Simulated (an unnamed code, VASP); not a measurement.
Fe in VASP and in the unnamed code

```xyz
1
Lattice="0.0000 1.7830 1.7830 1.7830 0.0000 1.7830 1.7830 1.7830 0.0000" Properties=species:S:1:pos:R:3 pbc="T T T"
Fe    0.0000    0.0000    0.0000
```

Alike in both runs: task single point; functional RPBE; k mesh 17 × 17 × 17; occupations fermi-dirac, width 0.1 eV; no spin polarisation.

|  | VASP | unnamed code |
| --- | --- | --- |
| version | VASP 6.6.1 | unnamed code |
| potentials or method | VASP PAW PBE potentials, release 64 (Fe) | plane waves (420 eV) with PAW, scalar-relativistic |
| plane-wave cutoff (eV) | 520 | 420 |
| valence electrons in the cell | 8 | 16 |

```csv
,VASP,unnamed code,unnamed code less VASP
pressure (GPa),-17.0,-16.9,+0.13
```

The two sets of potentials don't hold the same shells in valence.

Caveats: so large a pressure means that the cell lies far from this level's equilibrium, or that cutoff or potentials fall short (VASP); the potentials were made for another functional, which shifts forces and pressure (VASP); the run has no spin polarisation. Spin polarisation is off, so any magnetic state and its effect on volume and gap are missing.

Time and hardware:

- unnamed code: 1.2 s of wall time on 2 threads of an Arm Neoverse V1.

Each run was timed once on a shared host, so it is rough. A run may also have computed things that aren't shown. The unnamed code was a development build. These times show the scale of the cost.
